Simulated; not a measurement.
A plane-wave DFT run (scalar-relativistic PAW potentials unless the input names others): input and command.

```yaml
crystal:
  lattice:
    - [3.0258307624, 0.0, 0.0]
    - [-1.5129153812, 2.6204463078, 0.0]
    - [0.0, 0.0, 26.0852156778]
  atoms:
    - { symbol: Cd, position: [0.0, 0.0, 0.0] }
    - { symbol: Cd, position: [0.3333333333, 0.6666666667, 0.1112732796] }
    - { symbol: Cd, position: [0.0, 0.0, 0.2220600538] }
    - { symbol: Cd, position: [0.3333333333, 0.6666666667, 0.3333333333] }
    - { symbol: Cd, position: [0.6666666667, 0.3333333333, 0.4446066129] }
    - { symbol: Cd, position: [0.3333333333, 0.6666666667, 0.5553933871] }
    - { symbol: Cd, position: [0.6666666667, 0.3333333333, 0.6666666667] }
    - { symbol: Cd, position: [0.0, 0.0, 0.7779399462] }
    - { symbol: Cd, position: [0.6666666667, 0.3333333333, 0.8887267204] }
basis:
  ecutwfc: 420
kpoints:
  mp_grid: { grid: [18, 18, 2] }
hamiltonian:
  xc: pbe
scf:
  occupations: { method: gaussian, width: 0.1 }
  mixing: { algorithm: anderson, beta: 0.001, ndim: 1 }
  max_iter: 80
output:
  forces: true
  eigenvalues: true
  stress: true
```

```bash
dft run input.yaml --threads 1 --pin off --max-ram 2560MiB --backend cpu --events-out ev --progress --plain --runs-dir out
```

Abridged log:
```
Basis set: ecut = 420 eV, 3975 PW (Γ), exchange–correlation on 48×48×360 points (8 copies of the dense FFT grid, shifted against one another)
Bands: 108, of which v1, the nominal top of the filled ones, is band 90 counted from 1 (89 counted from 0)
Symmetry: 36 space group operations
k-points: 74 of 648
SCF iter   1: F=—  HF=-74290.071111 eV  |F-HF|=—  |Δ(HF+E_count)|=         —  Δρ=7.80e-4  dr2=1.94e-3  ethr=1.77e-3  ⟨swp⟩=5.5  Hψ=26333  notcnv=0  defer=235
SCF iter   2: F=—  HF=-74290.072897 eV  |F-HF|=—  |Δ(HF+E_count)|=   1.79e-3  Δρ=7.66e-4  dr2=1.83e-3  ethr=1.08e-6  ⟨swp⟩=2.2  Hψ=12933  notcnv=0  defer=283
SCF iter   3: F=—  HF=-74290.072914 eV  |F-HF|=—  |Δ(HF+E_count)|=   1.71e-5  Δρ=7.65e-4  dr2=1.82e-3  ethr=1.01e-6  ⟨swp⟩=1.0  Hψ=7162  notcnv=0  defer=283
SCF iter   4: F=—  HF=-74290.072909 eV  |F-HF|=—  |Δ(HF+E_count)|=   5.19e-6  Δρ=7.65e-4  dr2=1.82e-3  ethr=1.01e-6  ⟨swp⟩=1.0  Hψ=7162  notcnv=0  defer=283
SCF iter   5: F=—  HF=-74290.072888 eV  |F-HF|=—  |Δ(HF+E_count)|=   2.05e-5  Δρ=7.64e-4  dr2=1.82e-3  ethr=1.01e-6  ⟨swp⟩=1.0  Hψ=7162  notcnv=0  defer=283
SCF iter   6: F=—  HF=-74290.072870 eV  |F-HF|=—  |Δ(HF+E_count)|=   1.82e-5  Δρ=7.64e-4  dr2=1.82e-3  ethr=1.01e-6  ⟨swp⟩=1.0  Hψ=7162  notcnv=0  defer=283
SCF iter   7: F=—  HF=-74290.072861 eV  |F-HF|=—  |Δ(HF+E_count)|=   8.98e-6  Δρ=7.63e-4  dr2=1.82e-3  ethr=1.01e-6  ⟨swp⟩=1.0  Hψ=7162  notcnv=0  defer=283
SCF iter   8: F=—  HF=-74290.072848 eV  |F-HF|=—  |Δ(HF+E_count)|=   1.30e-5  Δρ=7.63e-4  dr2=1.81e-3  ethr=1.01e-6  ⟨swp⟩=1.0  Hψ=7162  notcnv=0  defer=283
   ...
SCF iter  73: F=—  HF=-74290.072879 eV  |F-HF|=—  |Δ(HF+E_count)|=   2.45e-5  Δρ=7.31e-4  dr2=1.70e-3  ethr=9.48e-7  ⟨swp⟩=1.0  Hψ=7162  notcnv=0  defer=283
SCF iter  74: F=—  HF=-74290.072872 eV  |F-HF|=—  |Δ(HF+E_count)|=   6.93e-6  Δρ=7.30e-4  dr2=1.70e-3  ethr=9.47e-7  ⟨swp⟩=1.0  Hψ=7162  notcnv=0  defer=283
SCF iter  75: F=—  HF=-74290.072861 eV  |F-HF|=—  |Δ(HF+E_count)|=   1.13e-5  Δρ=7.30e-4  dr2=1.70e-3  ethr=9.46e-7  ⟨swp⟩=1.0  Hψ=7162  notcnv=0  defer=283
SCF iter  76: F=—  HF=-74290.072856 eV  |F-HF|=—  |Δ(HF+E_count)|=   4.76e-6  Δρ=7.30e-4  dr2=1.70e-3  ethr=9.45e-7  ⟨swp⟩=1.0  Hψ=7162  notcnv=0  defer=283
SCF iter  77: F=—  HF=-74290.072831 eV  |F-HF|=—  |Δ(HF+E_count)|=   2.48e-5  Δρ=7.29e-4  dr2=1.70e-3  ethr=9.44e-7  ⟨swp⟩=1.0  Hψ=7162  notcnv=0  defer=283
SCF iter  78: F=—  HF=-74290.072968 eV  |F-HF|=—  |Δ(HF+E_count)|=   1.37e-4  Δρ=7.29e-4  dr2=1.70e-3  ethr=9.43e-7  ⟨swp⟩=7.1  Hψ=27941  notcnv=0
SCF iter  79: F=—  HF=-74290.072968 eV  |F-HF|=—  |Δ(HF+E_count)|=   3.90e-7  Δρ=7.28e-4  dr2=1.69e-3  ethr=9.42e-7  ⟨swp⟩=1.0  Hψ=15450  notcnv=0
SCF iter  80: F=—  HF=-74290.072966 eV  |F-HF|=—  |Δ(HF+E_count)|=   2.60e-6  Δρ=7.28e-4  dr2=1.69e-3  ethr=9.42e-7  ⟨swp⟩=1.0  Hψ=15450  notcnv=0
```

Question: What is wrong with this input?

Answer: The fault is mixing far too weak (scf.mixing: not typed → {"algorithm": "anderson", "beta": 0.001, "ndim": 1}, the first being the value of the sound run). Setting it back cures it. The log, from which this was withheld above, says: «Error: did not converge after 80 iterations: dr2 = 1.69e-3 (threshold 1.00e-7), under the density mixer `anderson`; raise `scf.max_iter`, which need not help a stalled SCF, or adjust the mixing (`scf.mixing`) or, under a smearing, its width (`scf.occupations.width`, in either direction: another width is another result); this SCF holds its density and magnetisation to the symmetry operations that it keeps …» The run stopped without converging. A reference run on usual settings, whose relaxation ended at this geometry, converged, and the end of its own relaxation has pressure -0.03 GPa, largest force 0.002 eV/Å, no gap on the mesh.

It took 5.9 min on 1 thread of Arm Neoverse V1, with other jobs on the host, peak memory 1.1 GiB.